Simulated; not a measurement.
The calculation used DFT PBE, scalar-relativistic, plane waves, PAW. All cells share a 420 eV cutoff and Γ-centred k meshes spaced at most about 0.3 Å⁻¹ (about 0.25 or finer for metals, 2π included). No spin polarisation.

All energies are static (0 K, no zero-point motion).

Two relaxed structures of ScAlC2N2:

1.

```
Sc Al C N
1.0
     3.85600   -1.52801    0.00000
     3.85600    1.52801    0.00000
    -0.98025    0.00000    5.42145
Sc Al C N
1 1 2 2
Direct
  0.00000 0.00000 0.00000
  0.50000 0.50000 0.50000
  0.68155 0.68155 0.24436
  0.31845 0.31845 0.75564
  0.84893 0.84893 0.32502
  0.15107 0.15107 0.67498
```

2.

```
Sc Al C N
1.0
     3.81981   -1.63326    0.00000
     3.81981    1.63326    0.00000
    -1.87964    0.00000    5.14898
Sc Al C N
1 1 2 2
Direct
  0.50000 0.50000 0.50000
  0.00000 0.00000 0.00000
  0.68906 0.68906 0.22458
  0.31094 0.31094 0.77542
  0.85830 0.85830 0.22501
  0.14170 0.14170 0.77499
```

Question: Which is lower in energy, and by how much?

Answer: Cell 2 is lower, by 46 meV/atom. Cell 1 has space group C2/m (No. 12), 10.6 Å³/atom and no gap on its mesh; cell 2 has space group C2/m (No. 12), 10.7 Å³/atom and no gap. The shortest distance is 1.29 Å (C–N) in cell 1 and 1.29 Å (C–N) in cell 2. In cell 1, Sc is surrounded by 2 N at 2.30 Å, 4 C at 2.33 Å, 2 C at 3.00 Å, 2 Sc at 3.06 Å and 4 Al at 3.15 Å; Al is surrounded by 4 N at 2.05 Å, 2 C at 2.16 Å, 2 N at 3.02 Å, 4 C at 3.02 Å, 2 Al at 3.06 Å and 4 Sc at 3.15 Å; C is surrounded by 1 N at 1.29 Å, 1 Al at 2.16 Å and 2 Sc at 2.33 Å; N has 1 C at 1.29 Å, 2 Al at 2.05 Å and 1 Sc at 2.30 Å. In cell 2, Sc is surrounded by 4 N at 2.23 Å, 2 C at 2.42 Å, 4 C at 2.85 Å and 4 Al at 3.19 Å; around Al lie 2 N at 1.90 Å, 4 C at 2.25 Å, 2 C at 3.03 Å, 4 N at 3.06 Å and 4 Sc at 3.19 Å; C has 1 N at 1.29 Å, 2 Al at 2.25 Å and 1 Sc at 2.42 Å; around N lie 1 C at 1.29 Å, 1 Al at 1.90 Å and 2 Sc at 2.23 Å. Both come from invented guesses. Shaken at random and relaxed again, cell 1 came back.

Cells without such a test can be saddle points.
